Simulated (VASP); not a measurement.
# Ga2AsP (R3m) in VASP: a series of runs

The runs below take Ga2AsP through single point, with PBE, r2SCAN.

Everything below comes from runs of VASP 6.6.1. Logs are shortened: lines on timing, memory, paths and dates and some standing lists are left out, and cuts for length are marked.

### Step 1. Starting point

The structure is trigonal, space group R3m (No. 160). The conventional cell has a = 3.930 Å, b = 3.930 Å, c = 19.260 Å, α = 90.00°, β = 90.00°, γ = 120.00°. Around P (site symmetry 3m) lie 4 Ga at 2.36 to 2.39 Å. As (site symmetry 3m) has 4 Ga at 2.42 to 2.45 Å as nearest neighbours. Ga (site symmetry 3m) is surrounded by 3 P at 2.39 Å and 1 As at 2.45 Å. Ga (site symmetry 3m) is surrounded by 1 P at 2.36 Å and 3 As at 2.42 Å.

The cell was built by a generator and needn't be a form met in nature.

### Step 2. Single point, PBE

INCAR reads:

```
SYSTEM = Ga2AsP
PREC = Accurate
ENCUT = 520
EDIFF = 1E-6
ISMEAR = 0
SIGMA = 0.01
LREAL = .FALSE.
LASPH = .TRUE.
NELM = 100
ALGO = Normal
ISIF = 2
LWAVE = .FALSE.
LCHARG = .FALSE.
GGA = PE
NBANDS = 26
```

KPOINTS reads:

```
regular mesh
0
G
  6 6 6
  0 0 0
```

POSCAR reads:

```
Ga2AsP
1.0
    1.9649260703      1.1344505956      6.4199613415
   -1.9649260703      1.1344505956      6.4199613415
    0.0000000000     -2.2689011913      6.4199613415
P As Ga
1 1 2
Direct
   -0.0000505146     -0.0000505146     -0.0000505146
    0.5001237222      0.5001237222      0.5001237222
    0.6273892173      0.6273892173      0.6273892173
    0.1225375751      0.1225375751      0.1225375751
```

Potentials or basis: VASP PAW PBE potentials, release 64 (P, As, Ga_d).

On the command line:

```bash
$ cat potpaw_PBE.64/P/POTCAR potpaw_PBE.64/As/POTCAR potpaw_PBE.64/Ga_d/POTCAR > POTCAR
$ mpirun -np 1 vasp_std > vasp.out
```

OUTCAR:

```text
SYSTEM = Ga2AsP
   PREC = Accurate
   ENCUT = 520
   EDIFF = 1E-6
   ISMEAR = 0
   LREAL = .FALSE.
   LASPH = .TRUE.
   NELM = 100
   ISIF = 2
   GGA = PE

 ion  position               nearest neighbor table
   1  1.000  1.000  1.000-   4 2.36   3 2.39   3 2.39   3 2.39
   2  0.500  0.500  0.500-   4 2.42   4 2.42   4 2.42   3 2.45
   3  0.627  0.627  0.627-   1 2.39   1 2.39   1 2.39   2 2.45
   4  0.123  0.123  0.123-   1 2.36   2 2.42   2 2.42   2 2.42

  LATTYP: Found a trigonal (rhomboedric) cell.
 ALAT       =     6.8090980491
 COS(alpha) =     0.8334505321

  Lattice vectors:

 A1 = (   1.9649260703,   1.1344505956,   6.4199613415)
 A2 = (  -1.9649260703,   1.1344505956,   6.4199613415)
 A3 = (   0.0000000000,  -2.2689011913,   6.4199613415)

Analysis of symmetry for initial positions (statically):
=====================================================================
 Subroutine PRICEL returns:
 Original cell was already a primitive cell.

 Routine SETGRP: Setting up the symmetry group for a
 trigonal (rhombohedral) supercell.

 Subroutine GETGRP returns: Found  6 space group operations
 (whereof  6 operations were pure point group operations)
 out of a pool of 12 trial point group operations.

The static configuration has the point symmetry C_3v.

Analysis of symmetry for dynamics (positions and initial velocities):
=====================================================================
 Subroutine PRICEL returns:
 Original cell was already a primitive cell.

 Routine SETGRP: Setting up the symmetry group for a
 trigonal (rhombohedral) supercell.

 Subroutine GETGRP returns: Found  6 space group operations
 (whereof  6 operations were pure point group operations)
 out of a pool of 12 trial point group operations.

The dynamic configuration has the point symmetry C_3v.

 Subroutine INISYM returns: Found  6 space group operations
 (whereof  6 operations are pure point group operations),
 and found     1 'primitive' translations

----------------------------------------------------------------------------------------

                                     Primitive cell

  volume of cell :      85.8649

  direct lattice vectors                    reciprocal lattice vectors
     1.964926070  1.134450596  6.419961341     0.254462500  0.146913993  0.051921393
    -1.964926070  1.134450596  6.419961341    -0.254462500  0.146913993  0.051921393
     0.000000000 -2.268901191  6.419961341     0.000000000 -0.293827986  0.051921393

  length of vectors
     6.809098049  6.809098049  6.809098049     0.298380154  0.298380154  0.298380154

  position of ions in fractional coordinates (direct lattice)
     0.999949485  0.999949485  0.999949485
     0.500123722  0.500123722  0.500123722
     0.627389217  0.627389217  0.627389217
     0.122537575  0.122537575  0.122537575

  ion indices of the primitive-cell ions
   primitive index   ion index
                 1           1
                 2           2
                 3           3
                 4           4

----------------------------------------------------------------------------------------

 KPOINTS: regular mesh

Automatic generation of k-mesh.
 Grid dimensions read from file:
 generate k-points for:    6    6    6

 Generating k-lattice:

  Cartesian coordinates                     Fractional coordinates (reciprocal lattice)
     0.042410417  0.024485665  0.008653565     0.166666667  0.000000000  0.000000000
    -0.042410417  0.024485665  0.008653565     0.000000000  0.166666667  0.000000000
     0.000000000 -0.048971331  0.008653565     0.000000000  0.000000000  0.166666667

  Length of vectors
     0.049730026  0.049730026  0.049730026

  Shift w.r.t. Gamma in fractional coordinates (k-lattice)
     0.000000000  0.000000000  0.000000000

 Subroutine IBZKPT returns following result:
 ===========================================

 Found     32 irreducible k-points:

 Following reciprocal coordinates:
            Coordinates               Weight
  0.000000  0.000000  0.000000      1.000000
  0.166667 -0.000000 -0.000000      6.000000
  0.333333 -0.000000 -0.000000      6.000000
  0.500000  0.000000 -0.000000      3.000000
  0.166667  0.166667 -0.000000      6.000000
  0.333333  0.166667 -0.000000     12.000000
[... 16 lines left out ...]
  0.500000  0.500000  0.166667      6.000000
 -0.333333  0.500000  0.166667     12.000000
 [... further k-points ...]
   k-points           NKPTS =     32   k-points in BZ     NKDIM =     32   number of bands    NBANDS=     26
   number of dos      NEDOS =    301   number of ions     NIONS =      4
   total plane-waves  NPLWV = 157464
   dimension x,y,z NGX =    54 NGY =   54 NGZ =   54
   dimension x,y,z NGXF=   108 NGYF=  108 NGZF=  108
   ions per type =               1   1   2
   NGX,Y,Z   is equivalent  to a cutoff of  13.18, 13.18, 13.18 a.u.
   NGXF,Y,Z  is equivalent  to a cutoff of  26.37, 26.37, 26.37 a.u.
 SYSTEM =  Ga2AsP
   PREC   = accura    normal or accurate (medium, high low for compatibility)
   ISTART =      0    job   : 0-new  1-cont  2-samecut
   ICHARG =      2    charge: 1-file 2-atom 10-const
   ISPIN  =      1    spin polarized calculation?
   LNONCOLLINEAR =      F non collinear calculations
   LSORBIT =      F    spin-orbit coupling
   LASPH  =      T    aspherical Exc in radial PAW
   ENCUT  =  520.0 eV  38.22 Ry    6.18 a.u.  12.66 12.66 12.66*2*pi/ulx,y,z
   NELM   =    100;   NELMIN=  2; NELMDL= -5     # of ELM steps
   EDIFF  = 0.1E-05   stopping-criterion for ELM
   LREAL  =      F    real-space projection
   EDIFFG = 0.1E-04   stopping-criterion for IOM
   NSW    =      0    number of steps for IOM
   IBRION =     -1    ionic relax: 0-MD 1-quasi-New 2-CG
   NFREE  =      0    steps in history (QN), initial steepest desc. (CG)
   ISIF   =      2    stress and relaxation
   ISYM   =      2    0-nonsym 1-usesym 2-fastsym
   POTIM  = 0.5000    time-step for ionic-motion
   TEBEG  =    0.0;   TEEND  =   0.0 temperature during run
   PSTRESS=    0.0 pullay stress
   NELECT =      36.0000    total number of electrons
   NUPDOWN=      -1.0000    fix difference up-down
   EMIN   =  10.00;   EMAX   =-10.00  energy-range for DOS
   EFERMI =   0.00;   METHOD = LEGACY
   ISMEAR =     0;   SIGMA  =   0.01  broadening in eV -4-tet -1-fermi 0-gaus
   EFERMI_NEDOS =   21; number of points for ismear=-14 and -15
   IALGO  =     38    algorithm
   IMIX   =      4    mixing-type and parameters
     AMIX     =   0.40;   BMIX     =  1.00
     AMIX_MAG =   1.60;   BMIX_MAG =  1.00
  volume/ion in A,a.u.               =      21.47       144.86
  Fermi-wavevector in a.u.,A,eV,Ry     =   1.225285  2.315453 20.426750  1.501324
  Thomas-Fermi vector in A             =   2.360329
   LORBIT       =      0    0 simple, 1 ext, 2 COOP (PROOUT), +10 PAW based schemes
   GGA     = PE    functional components
   LHFCALC =     F    Hartree Fock is set to
   AEXX    =    0.0000 exact exchange contribution
   IVDW    =     0    specifies the selected vdW correction
   LEPSILON=     F    determine dielectric tensor
   LRPA    =     F    only Hartree local field effects (RPA)
 non-spin polarized calculation
 Gauss-broadening in eV      SIGMA  =   0.01
  energy-cutoff  :      520.00
  volume of cell :       85.86
 maximum number of plane-waves:      2340
 NGX is ok and might be reduce to    54
   NGX = 25   NGY = 25   NGZ = 25

 number of electron      36.0000000 magnetization

 Free energy of the ion-electron system (eV)
  ---------------------------------------------------
  ext. energy  EPLUGINS =         0.00000000
  ---------------------------------------------------
  free energy    TOTEN  =       -17.31202917 eV

  energy without entropy =      -17.31202917  energy(sigma->0) =      -17.31202917

 E-fermi :   4.4024     XC(G=0):  -9.6932

 val. band max:        4.3403829548   @ k =   0.0000   0.0000   0.0000
 cond. band min:       5.3308696228   @ k =   0.0000   0.0000   0.0000
 fundamental gap:      0.9904866680
 Fermi energy:         4.4024301124

 k-point     1 :       0.0000    0.0000    0.0000
  band No.  band energies     occupation
      1     -10.5577      2.00000
      2     -10.4937      2.00000
      3     -10.4937      2.00000
      4     -10.4234      2.00000
      5     -10.4234      2.00000
      6     -10.3978      2.00000
[... 18 lines left out ...]
     25       8.9681      0.00000
     26      12.2116      0.00000

 k-point     2 :       0.1667   -0.0000   -0.0000
  band No.  band energies     occupation
      1     -10.5582      2.00000
      2     -10.5038      2.00000
      3     -10.4858      2.00000
      4     -10.4271      2.00000
      5     -10.4210      2.00000
      6     -10.3990      2.00000
[... 18 lines left out ...]
     25       9.8868      0.00000
     26      12.2984      0.00000

 k-point     3 :       0.3333   -0.0000   -0.0000
  band No.  band energies     occupation
      1     -10.5684      2.00000
      2     -10.5170      2.00000
      3     -10.4722      2.00000
      4     -10.4337      2.00000
      5     -10.4143      2.00000
      6     -10.4116      2.00000
[... 18 lines left out ...]
     25      11.5013      0.00000
     26      11.8488      0.00000

 k-point     4 :       0.5000    0.0000   -0.0000
  band No.  band energies     occupation
      1     -10.5770      2.00000
      2     -10.5217      2.00000
      3     -10.4667      2.00000
      4     -10.4375      2.00000
      5     -10.4166      2.00000
      6     -10.4095      2.00000
[... 18 lines left out ...]
     25      11.0670      0.00000
     26      11.4326      0.00000
[... 496 lines left out ...]
      1     -10.5740      2.00000
      2     -10.5245      2.00000
      3     -10.4713      2.00000
      4     -10.4339      2.00000
      5     -10.4159      2.00000
      6     -10.4087      2.00000
[... 18 lines left out ...]
     25      11.6393      0.00000
     26      11.9118      0.00000

 k-point    23 :       0.5000    0.5000    0.1667
  band No.  band energies     occupation
      1     -10.5721      2.00000
      2     -10.5202      2.00000
      3     -10.4732      2.00000
      4     -10.4366      2.00000
      5     -10.4150      2.00000
      6     -10.4063      2.00000
[... 18 lines left out ...]
     25      12.5669      0.00000
     26      12.5676      0.00000

 k-point    24 :      -0.3333    0.5000    0.1667
  band No.  band energies     occupation
      1     -10.5751      2.00000
      2     -10.5280      2.00000
      3     -10.4705      2.00000
      4     -10.4350      2.00000
      5     -10.4168      2.00000
      6     -10.4050      2.00000
[... 18 lines left out ...]
     25      12.1526      0.00000
     26      12.7149      0.00000

 [... further k-points ...]

------------------------ aborting loop because EDIFF is reached ----------------------------------------

  FORCE on cell =-STRESS in cart. coord.  units (eV):
  Direction    XX          YY          ZZ          XY          YZ          ZX
  --------------------------------------------------------------------------------------
  -------------------------------------------------------------------------------------
  Total        1.4936654      1.4936654      1.4201558      0.0000000     -0.0000000      0.0000000
  in kB       27.8707365     27.8707365     26.4990991      0.0000000     -0.0000000      0.0000000
  external PRESSURE =      27.4135240 kB  Pullay stress =       0.0000000 kB

 VOLUME and BASIS-vectors are now :
 -----------------------------------------------------------------------------
  energy-cutoff  :      520.00
  volume of cell :       85.86
      direct lattice vectors                 reciprocal lattice vectors
     1.964926070  1.134450596  6.419961341     0.254462500  0.146913993  0.051921393
    -1.964926070  1.134450596  6.419961341    -0.254462500  0.146913993  0.051921393
     0.000000000 -2.268901191  6.419961341     0.000000000 -0.293827986  0.051921393

 POSITION                                       TOTAL-FORCE (eV/Angst)
 -----------------------------------------------------------------------------------
      0.00000     -0.00000     19.25891         0.000000      0.000000     -0.016457
      0.00000     -0.00000      9.63232         0.000000     -0.000000      0.022858
      0.00000     -0.00000     12.08344         0.000000     -0.000000      0.055953
      0.00000     -0.00000      2.36006         0.000000      0.000000     -0.062354
 -----------------------------------------------------------------------------------
    total drift:                                0.000000      0.000000     -0.000094

  FREE ENERGIE OF THE ION-ELECTRON SYSTEM (eV)
  ---------------------------------------------------
  free  energy   TOTEN  =       -17.3120291718 eV

  energy  without entropy=      -17.3120291718  energy(sigma->0) =      -17.31202917
```

It took 2.4 min on 1 thread of Intel Xeon Platinum 8488C (Sapphire Rapids), shared host; peak memory 0.42 GiB.

What came out:

| Item | Value |
| --- | --- |
| Free energy | -17.3120 eV |
| Pressure | 2.7 GPa |
| Largest force | 0.062 eV/Å |
| Band gap on the k mesh | 0.99 eV, direct |

Forces on the atoms (eV/Å):
```
P    0.000  0.000 -0.016
As   0.000  0.000  0.023
Ga   0.000  0.000  0.056
Ga   0.000  0.000 -0.062
```

Levels at points of the mesh, in eV from the valence-band top:
```
           k point  band 15  band 16  band 17  band 18  band 19  band 20  band 21  band 22
(0.00, 0.00, 0.00)    -1.30    -0.11     0.00     0.00     0.99     1.26     3.67     3.67
(0.50, 0.00, 0.00)    -3.39    -3.25    -2.35    -1.89     2.02     2.47     4.68     4.74
(0.50, 0.50, 0.00)    -2.80    -2.77    -1.21    -1.18     1.18     1.46     1.68     4.58
(0.50, 0.50, 0.50)    -1.06    -1.06    -0.45    -0.45     1.46     1.93     4.34     4.34
```

### Step 3. Single point, r2SCAN

POSCAR is that of step 2.

INCAR.step1 reads:

```
PREC     = Accurate       # precision mode
ENCUT    = 520            # plane-wave cutoff, eV
ISMEAR   = 0              # smearing method
SIGMA    = 0.01           # smearing width, eV
LREAL    = F              # projectors in reciprocal space
LASPH    = T              # aspherical terms in the spheres
NELM     = 100            # most SCF steps
NBANDS   = 26             # bands
GGA      = PE             # functional
ALGO     = Normal         # electronic algorithm
EDIFF    = 1E-4           # SCF threshold, eV
LWAVE    = T              # write WAVECAR
LCHARG   = F              # write CHGCAR
```

INCAR.step2 reads:

```
PREC     = Accurate       # precision mode
ENCUT    = 520            # plane-wave cutoff, eV
EDIFF    = 1E-7           # SCF threshold, eV
ISMEAR   = 0              # smearing method
SIGMA    = 0.01           # smearing width, eV
LREAL    = F              # projectors in reciprocal space
LASPH    = T              # aspherical terms in the spheres
NELM     = 100            # most SCF steps
ALGO     = Normal         # electronic algorithm
ISIF     = 2              # what is computed and relaxed
LWAVE    = F              # write WAVECAR
LCHARG   = T              # write CHGCAR
METAGGA  = R2SCAN         # meta-GGA
LMIXTAU  = T            
LELF     = T              # ELF
LVHAR    = T            
NBANDS   = 26             # bands
ISTART   = 1
```

KPOINTS reads:

```
regular mesh
0
Gamma
  6 6 6
```

Potentials or basis: VASP PAW PBE potentials, release 64 (P, As, Ga_d).

On the command line:

```bash
$ cat potpaw_PBE.64/P/POTCAR potpaw_PBE.64/As/POTCAR potpaw_PBE.64/Ga_d/POTCAR > POTCAR
$ cp INCAR.step1 INCAR
$ mpirun -np 1 vasp_std > vasp.out
$ cp INCAR.step2 INCAR
$ mpirun -np 1 vasp_std > vasp.out
```

Wall time 9.9 min (1 thread of Intel Xeon Platinum 8488C (Sapphire Rapids), shared host); peak memory 0.45 GiB.

The run converged. Its results:

```
Free energy            : -48.4644 eV
Pressure               : 0.0 GPa
Largest force          : 0.012 eV/Å
Band gap on the k mesh : 1.44 eV, direct
```

Forces on the atoms (eV/Å):
```
P    0.000  0.000  0.001
As   0.000  0.000  0.005
Ga   0.000  0.000  0.006
Ga   0.000  0.000 -0.012
```

Stress tensor (GPa, compression positive):
```
 0.08  0.00  0.00
 0.00  0.08  0.00
 0.00  0.00 -0.04
```

Levels at points of the mesh, in eV from the valence-band top:
| k point | band 16 | band 17 | band 18 | band 19 | band 20 | band 21 |
| --- | --- | --- | --- | --- | --- | --- |
| (0.00, 0.00, 0.00) | -0.11 | 0.00 | 0.00 | 1.44 | 1.67 | 3.98 |
| (0.50, 0.00, 0.00) | -3.34 | -2.43 | -1.96 | 2.32 | 2.80 | 5.08 |
| (0.50, 0.50, 0.00) | -2.88 | -1.26 | -1.22 | 1.54 | 1.74 | 1.98 |
| (0.50, 0.50, 0.50) | -1.09 | -0.47 | -0.47 | 1.83 | 2.33 | 4.68 |

Caveat: the PAW data sets were made with another functional, which shifts forces and pressure a little. r2SCAN opens gaps a little over a GGA but as a rule still falls short of measured ones.
